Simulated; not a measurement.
**Al5InAs6: vibrational free energy, entropy and heat capacity**

Method: DFT PBE, scalar-relativistic, plane waves, PAW. Settings: 420 eV plane-wave cutoff, Γ-centred 12×12×2 mesh, fixed occupations. No spin polarisation. Phonons by linear response, acoustic sum rule imposed.

Equilibrium structure at this level:
```cif
data_structure
_symmetry_space_group_name_H-M 'P3m1'
_symmetry_Int_Tables_number 156
_cell_length_a 4.0915
_cell_length_b 4.0915
_cell_length_c 20.2182
_cell_angle_alpha 90.000
_cell_angle_beta 90.000
_cell_angle_gamma 120.000
_cell_volume 293.11
loop_
_atom_site_label
_atom_site_type_symbol
_atom_site_symmetry_multiplicity
_atom_site_Wyckoff_symbol
_atom_site_fract_x
_atom_site_fract_y
_atom_site_fract_z
_atom_site_occupancy
Al1 Al 1 c 0.66667 0.33333 0.16682 1
Al2 Al 1 c 0.66667 0.33333 0.49335 1
Al3 Al 1 c 0.66667 0.33333 0.83989 1
Al4 Al 1 b 0.33333 0.66667 0.00341 1
Al5 Al 1 b 0.33333 0.66667 0.33025 1
In1 In 1 b 0.33333 0.66667 0.66824 1
As1 As 1 c 0.66667 0.33333 0.28999 1
As2 As 1 c 0.66667 0.33333 0.61568 1
As3 As 1 c 0.66667 0.33333 0.96316 1
As4 As 1 b 0.33333 0.66667 0.12658 1
As5 As 1 b 0.33333 0.66667 0.45344 1
As6 As 1 b 0.33333 0.66667 0.80019 1
```

The structure comes from a generated guess, relaxed at this level; another structure or a mixture of phases may lie lower. The q mesh is coarse, so values between its points are rough.

Force constants from linear response on a 2×2×1 q mesh, interpolated to a fine mesh.

Phonon density of states, in bins of 10 cm⁻¹:
(bin centre (cm⁻¹), share of modes (%)): (5, 0.0), (15, 0.1), (25, 0.4), (35, 1.4), (45, 2.0), (55, 3.4), (65, 2.8), (75, 4.2), (85, 4.8), (95, 4.9), (105, 3.4), (115, 3.4), (125, 3.2), (135, 1.4), (145, 1.0), (155, 1.5), (165, 2.0), (175, 2.7), (185, 5.0), (195, 2.4), (205, 2.0), (215, 0.7), (225, 3.4), (235, 2.2), (245, 0.0), (255, 0.0), (265, 0.0), (275, 0.0), (285, 0.0), (295, 0.0), (305, 6.1), (315, 9.9), (325, 10.4), (335, 4.6), (345, 5.2), (355, 4.4), (365, 1.1), (375, 0.0)

(1) How much zero-point energy does an atom carry?

(2) How large are the vibrational entropy and heat capacity at 300 K?

(3) Tabulate them against temperature.

Results:

(1) 39.2 meV.

(2) S = 3.66 k_B and C_V = 2.71 k_B per atom, 90 % of the Dulong–Petit value.

(3)
```csv
T (K),F_vib (meV/atom),S (k_B/atom),C_V (k_B/atom)
100,35.0,1.22,1.56
200,18.2,2.62,2.42
300,-9.1,3.66,2.71
400,-44.2,4.46,2.83
500,-85.5,5.10,2.89
600,-131.8,5.63,2.92
700,-182.3,6.08,2.94
800,-236.4,6.47,2.95
900,-293.7,6.82,2.96
1000,-353.9,7.14,2.97
```

Timing: the PBE phonon run behind this took 39 min of wall time on 4 threads of Intel Xeon 6975P-C (Granite Rapids), with a peak memory of 7.8 GiB. Command: `dft run input.yaml --threads 4 --pin off --max-ram 8192MiB --backend cpu --events-out ev --progress --plain --runs-dir out`. The host was shared, and the program was a development build.
